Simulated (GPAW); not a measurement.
# ZnP (Pm-3m) in GPAW: notebook, part 2 of 2

GPAW 26.7.0. Earlier steps stand in the parts before.

## Step 6: Band structure, r2SCAN

Contents of run.py:

```python
from ase.dft.bandgap import bandgap
from ase.io import read, write
from ase.units import GPa
from gpaw import GPAW, PW

atoms = read('POSCAR')

calc = GPAW(mode=PW(600),
            xc='MGGA_X_R2SCAN+MGGA_C_R2SCAN',
            kpts={'size': (8, 8, 8), 'gamma': True},
            occupations={'name': 'fermi-dirac', 'width': 0.05},
            nbands=17,
            convergence={'density': 1e-05, 'energy': 1e-05},
            maxiter=150,
            txt='gpaw.txt')
atoms.calc = calc
energy = atoms.get_potential_energy()
forces = atoms.get_forces()
stress = atoms.get_stress()
calc.write('gs.gpw')
write('result.traj', atoms)
print(f'Energy: {energy:.6f} eV')
print('Forces (eV/A):')
print(forces.round(4))
print('Stress (GPa):', (stress / GPa).round(3))
print('Fermi level:', round(calc.get_fermi_level(), 4), 'eV')
print(f'Gap: {bandgap(calc)[0]:.4f} eV, direct: {bandgap(calc, direct=True)[0]:.4f} eV')

path = atoms.cell.bandpath('GXMGRX,MR', npoints=60, eps=1e-4)
bs_calc = calc.fixed_density(kpts=path, symmetry='off', nbands=27,
                             convergence={'bands': 'CBM+6.0', 'eigenstates': 1e-6}, txt='bands.txt')
bs = bs_calc.band_structure()
bs.write('bs.json')
print(f'Gap on the path: {bandgap(bs_calc)[0]:.4f} eV')
```

Contents of POSCAR:

```
ZnP
1.0
    3.4193851600      0.0000000000      0.0000000000
    0.0000000000      3.4193851600      0.0000000000
    0.0000000000      0.0000000000      3.4193851600
Zn P
1 1
Direct
    0.0000000000      0.0000000000      0.0000000000
    0.5000000000      0.5000000000      0.5000000000
```

Potentials or basis: GPAW PAW data sets (gpaw-data 1.2.1), pw.

Started as:

```sh
> OMP_NUM_THREADS=1 python run.py
```

gpaw.txt:

```text
__  _  _
 | _ |_)|_||  |
 |__||  | ||/\| - 26.7.0

Input parameters:
  mode=PW(ecut=600.0),
  convergence={'density': 1e-05, 'energy': 1e-05},
  kpts=MonkhorstPack(size=(8, 8, 8), gamma=True),
  maxiter=150,
  nbands=17,
  occupations=Occupations(name='fermi-dirac', width=0.05),
  xc=XC(name='MGGA_X_R2SCAN+MGGA_C_R2SCAN')

Diagonalizing LCAO Hamiltonian
Converting LCAO to pw mode
   .-------.
  /|       |
 * |       |
 | |  P    |
 | .-------.
 |/       /
 Zn------*

Atoms  # Å, Bohr magnetons
|   | symbol |        x |        y |        z |    initial magnetic moments |
|---|--------|----------|----------|----------|-----------------------------|
| 0 |     Zn | 0.000000 | 0.000000 | 0.000000 | ( 0.0000,  0.0000,  0.0000) |
| 1 |      P | 1.709693 | 1.709693 | 1.709693 | ( 0.0000,  0.0000,  0.0000) |

Unit cell  # Å
| periodic |        x |        y |        z |  lengths |    angles |
|----------|----------|----------|----------|----------|-----------|
|      yes | 3.419385 | 0.000000 | 0.000000 | 3.419385 | 90.000000 |
|      yes | 0.000000 | 3.419385 | 0.000000 | 3.419385 | 90.000000 |
|      yes | 0.000000 | 0.000000 | 3.419385 | 3.419385 | 90.000000 |

Number of symmetries: 48
Symmetry operations  # r_c * U_cc + t_c -> r_c
|    | kind |            matrix            |
|----|------|------------------------------|
|  0 |  E   |  1, 0, 0,  0, 1, 0,  0, 0, 1 |
|  1 |  σ   |  1, 0, 0,  0, 1, 0,  0, 0,-1 |
|  2 |  σ   |  1, 0, 0,  0, 0, 1,  0, 1, 0 |
|  3 |  C4  |  1, 0, 0,  0, 0, 1,  0,-1, 0 |
|  4 |  C4  |  1, 0, 0,  0, 0,-1,  0, 1, 0 |
|  5 |  σ   |  1, 0, 0,  0, 0,-1,  0,-1, 0 |
|  6 |  σ   |  1, 0, 0,  0,-1, 0,  0, 0, 1 |
|  7 |  C2  |  1, 0, 0,  0,-1, 0,  0, 0,-1 |
|  8 |  σ   |  0, 1, 0,  1, 0, 0,  0, 0, 1 |
|  9 |  C2  |  0, 1, 0,  1, 0, 0,  0, 0,-1 |
| 10 |  C3  |  0, 1, 0,  0, 0, 1,  1, 0, 0 |
| 11 |  S6  |  0, 1, 0,  0, 0, 1, -1, 0, 0 |
| 12 |  S6  |  0, 1, 0,  0, 0,-1,  1, 0, 0 |
| 13 |  C3  |  0, 1, 0,  0, 0,-1, -1, 0, 0 |
| 14 |  C4  |  0, 1, 0, -1, 0, 0,  0, 0, 1 |
| 15 |  S4  |  0, 1, 0, -1, 0, 0,  0, 0,-1 |
| 16 |  C3  |  0, 0, 1,  1, 0, 0,  0, 1, 0 |
| 17 |  S6  |  0, 0, 1,  1, 0, 0,  0,-1, 0 |
| 18 |  σ   |  0, 0, 1,  0, 1, 0,  1, 0, 0 |
| 19 |  C4  |  0, 0, 1,  0, 1, 0, -1, 0, 0 |
| 20 |  C2  |  0, 0, 1,  0,-1, 0,  1, 0, 0 |
| 21 |  S4  |  0, 0, 1,  0,-1, 0, -1, 0, 0 |
| 22 |  S6  |  0, 0, 1, -1, 0, 0,  0, 1, 0 |
| 23 |  C3  |  0, 0, 1, -1, 0, 0,  0,-1, 0 |
| 24 |  S6  |  0, 0,-1,  1, 0, 0,  0, 1, 0 |
| 25 |  C3  |  0, 0,-1,  1, 0, 0,  0,-1, 0 |
| 26 |  C4  |  0, 0,-1,  0, 1, 0,  1, 0, 0 |
| 27 |  σ   |  0, 0,-1,  0, 1, 0, -1, 0, 0 |
[... 109 lines left out ...]
    |   3s |  2.000 |     -13.968 |    0.953 |
    |   3p |  3.000 |      -5.506 |    0.953 |
    |    s |        |      13.244 |    0.953 |
    |    p |        |      21.705 |    0.953 |
    |    d |        |       0.000 |    0.953 |

    Using partial waves for P as LCAO basis

Reference energy: -58164.240312  # eV

eigensolver:
  PPCG
  Converge bands: occupied
  niter=2

density mixing:
  MSR1-Mixer
  Pratt-step length: 0.05
  Maximum mixing coefficient: 0.75
  Old densities: 10
  SVD Regularization: 0.005
  Good broyden scale: 1.0
  Trust region scale: 1.0
  Backstep threshold: 4.0
  History deletion threshold: 6.0
  Fourier metric: weight=20.0, sigma=0.015

occupation numbers:
  Fermi-Dirac:
    width: 0.0500  # eV

poisson solver:
  ecut: 4800.0  # eV

xc functional:
  name: MGGA_X_R2SCAN+MGGA_C_R2SCAN with 2 nearest neighbor stencil

convergence criteria:
- Maximum integral of absolute [dens]ity change: 1e-05 electrons / valence electron
- Maximum [total energy] change in last 3 cyles: 1e-05 eV / valence electron
- Maximum integral of absolute [eigenst]ate change: 4e-08 eV^2 / valence electron
maximum number of iterations: 150

SCF iterations
|iter     | |      energy | eigst |  dens |
|---------|-|-------------|-------|-------|
|iter:   1| |  -17.002307 | +0.03 |       |
|iter:   2| |  -15.220953 | -0.93 | -1.44 |
|iter:   3| |-6164.611966 | +2.99 | -1.32 |
|iter:   4| |  -11.557219 | +1.71 | +0.75 |
|iter:   5| |  -15.120205 | +0.19 | -1.00 |
|iter:   6| |  -15.198706 | -1.60 | -1.74 |
|iter:   7| |  -15.210355 | -2.77 | -1.91 |
|iter:   8| |  -15.210254 | -3.73 | -2.70 |
|iter:   9| |  -15.210227c| -5.35 | -3.00 |
|iter:  10| |  -15.210218c| -5.12 | -3.09 |
|iter:  11| |  -15.210213c| -5.69 | -2.99 |
|iter:  12| |  -15.210218c| -6.40 | -3.46 |
|iter:  13| |  -15.210221c| -7.06 | -3.69 |
|iter:  14| |  -15.210223c| -7.45c| -3.93 |
|iter:  15| |  -15.210228c| -7.86c| -4.25 |
|iter:  16| |  -15.210227c| -8.45c| -5.01c|

Converged in 16 steps
Energy contributions relative to reference atoms: (reference = -58164.240312)

Energy contributions:
  Kinetic:           6.022555
  Coulomb:          -5.300764
  Zero:             -0.064653
  External:          0.000000
  Xc:              -15.862425
  Entropy:          -0.009879
  Spinorbit:         0.000000
  ----------------------------
  Free energy:     -15.215166
  Extrapolated:    -15.210227

dipole moment: (-6.384977, -6.384977, -6.384977)  # |e|*Ang

Fermi level: 4.739
Eigenvalues  # (at kpt = [0.000, 0.000, 0.000])
| band index |      eig [eV] | occ [0-2] |
|------------|---------------|-----------|
|          0 |        -7.570 |     2.000 |
|          1 |        -2.536 |     2.000 |
|          2 |        -2.536 |     2.000 |
|          3 |        -2.307 |     2.000 |
|          4 |        -2.307 |     2.000 |
|          5 |        -2.307 |     2.000 |
[... 9 lines left out ...]
|         15 |        18.778 |     0.000 |
|         16 |        18.778 |     0.000 |

No gap
No difference between direct/indirect transitions

Forces  # eV/Ang
|        x |        y |        z |
|----------|----------|----------|
| -0.00000 | -0.00000 | -0.00000 |  # Zn   0
| -0.00000 |  0.00000 |  0.00000 |  # P    1

Stress tensor  # eV/Ang^3
|        x |        y |        z |
|----------|----------|----------|
| 0.083776 | 0.000000 | 0.000000 |
| 0.000000 | 0.083776 | 0.000000 |
| 0.000000 | 0.000000 | 0.083776 |

# Writing to gs.gpw (mode='')
```

bands.txt:

```text
Diagonalizing LCAO Hamiltonian
Converting LCAO to pw mode
convergence criteria:
- Maximum integral of absolute [eigenst]ate change: 1e-06 eV^2 / valence electron
maximum number of iterations: 150

SCF iterations
|iter     | |      energy | eigst |  dens |
|---------|-|-------------|-------|-------|
[... 65 lines left out ...]
         [0.5       , 0.5       , 0.        ],
         [0.5       , 0.5       , 0.0625    ],
         [0.5       , 0.5       , 0.125     ],
         [0.5       , 0.5       , 0.1875    ],
         [0.5       , 0.5       , 0.25      ],
         [0.5       , 0.5       , 0.3125    ],
         [0.5       , 0.5       , 0.375     ],
         [0.5       , 0.5       , 0.4375    ],
         [0.5       , 0.5       , 0.5       ]])),
  maxiter=150,
  nbands=27,
  occupations=Occupations(name='fermi-dirac', width=0.05),
  symmetry=Symmetry(point_group=False, time_reversal=False),
  xc=XC(name='MGGA_X_R2SCAN+MGGA_C_R2SCAN')
```

Run time: 79 s. Hardware: 1 thread of Intel Xeon Platinum 8259CL at 2.50GHz (Skylake/Cascade Lake), shared host; peak memory 0.32 GiB.

Results:

| Property | Result |
| --- | --- |
| Free energy | -15.2152 eV |
| Pressure | -13.4 GPa |
| Band gap along the path | none (metal or under the smearing width) |

Levels at the corners of the path, in eV from the Fermi level:
```csv
point,band 6,band 7,band 8,band 9,band 10,band 11,band 12,band 13
Γ,-7.05,-0.23,-0.23,-0.23,0.07,5.86,5.86,11.42
X,-7.03,-6.02,1.18,1.18,4.36,4.74,6.56,6.56
M,-6.67,-4.17,-4.17,-1.87,1.67,8.44,8.44,8.93
Γ,-7.05,-0.23,-0.23,-0.23,0.07,5.86,5.86,11.42
R,-6.95,-1.87,-1.87,-1.87,1.30,1.41,1.41,1.41
X,-7.03,-6.02,1.18,1.18,4.36,4.74,6.56,6.56
M,-6.67,-4.17,-4.17,-1.87,1.67,8.44,8.44,8.93
R,-6.95,-1.87,-1.87,-1.87,1.30,1.41,1.41,1.41
```

Caveat: the PAW data sets were made with another functional, which shifts forces and pressure a little.

## Step 7: Overview

| level | potentials or basis | eigensolver | pressure (GPa) |
| --- | --- | --- | --- |
| PBEsol | PAW data sets generated in the run's folder for this functional, pw | - | -15.0 |
| RPBE | the program's PAW data sets (release 1.2.1) made for this functional, pw | - | -10.3 |
| revPBE | the program's PAW data sets (release 1.2.1) made for this functional, pw | - | -10.7 |
| BLYP | PAW data sets generated in the run's folder for this functional, pw | davidson | -6.7 |
| r2SCAN | GPAW PAW data sets (gpaw-data 1.2.1), pw | - | -13.4 |

Alike in all rows: task band structure; no spin polarisation; cell as given; k mesh 8 × 8 × 8; cutoff (eV) 600; smearing fermi-dirac 0.05 eV.

Caveats: the PAW data sets were made with another functional, which shifts forces and pressure a little (some runs).

Absolute energies hang on the potentials; compare differences alone.
